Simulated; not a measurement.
All numbers below come from an electronic-structure code, DFT PBE, scalar-relativistic, plane waves, PAW. All cells share a 420 eV cutoff and Γ-centred k meshes spaced about 0.3 Å⁻¹ or finer (0.25 for metals, 2π included). No spin polarisation.

Temperature and zero-point effects are left out.

Two relaxed structures of Ge2TeO4:

A.

```cif
data_structure
_symmetry_space_group_name_H-M 'Pbam'
_symmetry_Int_Tables_number 55
_cell_length_a 7.5367
_cell_length_b 9.4436
_cell_length_c 3.2452
_cell_angle_alpha 90.000
_cell_angle_beta 90.000
_cell_angle_gamma 90.000
_cell_volume 230.97
loop_
_atom_site_label
_atom_site_type_symbol
_atom_site_symmetry_multiplicity
_atom_site_Wyckoff_symbol
_atom_site_fract_x
_atom_site_fract_y
_atom_site_fract_z
_atom_site_occupancy
Ge1 Ge 4 h 0.90997 0.33388 0.50000 1
Te1 Te 2 a 0.50000 0.50000 0.00000 1
O1 O 4 g 0.63711 0.70832 0.00000 1
O2 O 4 h 0.32777 0.58027 0.50000 1
```

B.

```cif
data_structure
_symmetry_space_group_name_H-M 'I4/mmm'
_symmetry_Int_Tables_number 139
_cell_length_a 7.2672
_cell_length_b 7.2672
_cell_length_c 5.7606
_cell_angle_alpha 90.000
_cell_angle_beta 90.000
_cell_angle_gamma 90.000
_cell_volume 304.23
loop_
_atom_site_label
_atom_site_type_symbol
_atom_site_symmetry_multiplicity
_atom_site_Wyckoff_symbol
_atom_site_fract_x
_atom_site_fract_y
_atom_site_fract_z
_atom_site_occupancy
Ge1 Ge 4 d 0.00000 0.50000 0.25000 1
Te1 Te 2 a 0.00000 0.00000 0.00000 1
O1 O 8 i 0.82172 0.50000 0.50000 1
```

Question: Which form is favoured at zero pressure, and by what margin per atom?

Answer: A is lower, by 52 meV/atom. A has space group Pbam (No. 55), 16.5 Å³/atom and a gap of 1.49 eV on its mesh; B has space group I4/mmm (No. 139), 21.7 Å³/atom and no gap. Counting O atoms around Ge and Te (those within 1.25 times the shortest such distance or 1.15 times the sum of covalent radii, 1.27 where that leaves under three), A has Ge 3, Te 6 and B has Ge 4, Te 4. The denser one is the lower, and pressure would at first widen the difference. In A, Ge is surrounded by 3 O at 1.97–2.04 Å; around Te lie 6 O at 2.21–2.22 Å; O on its first site has 2 Ge at 2.04 Å and 1 Te at 2.22 Å; 1 more site not described. In B, Ge has 4 O at 1.94 Å; around Te lie 4 O at 2.34 Å; O has 2 Ge at 1.94 Å and 1 Te at 2.34 Å. Both come from trial cells of a structure search, whose lowest cell (P1, 25.2 Å³/atom) lies 261 meV/atom below the lower of the two.

These runs have no spin–orbit coupling, which can matter for Te. Kohn–Sham gaps at this level usually fall short of measured ones. The missing spin–orbit coupling can work the other way here. The zero gap of I4/mmm may come from the functional, which often closes small gaps. Cells relaxed within their symmetry can be saddle points. Some types were kept out of the candidates beforehand, so the set may lack a known form.

Of two of the runs behind this (PBE cell relaxation; inputs of 7 to 14 atoms), the shorter took 84 s of wall time and the longer 4.7 min, on one thread of Intel Xeon 6975P-C (Granite Rapids). Launch command: `dft run input.yaml --threads 1 --pin off --max-ram 2560MiB --backend cpu --events-out ev --progress --plain --runs-dir out`. The hosts were shared, so the times are rough. The program was a development build.
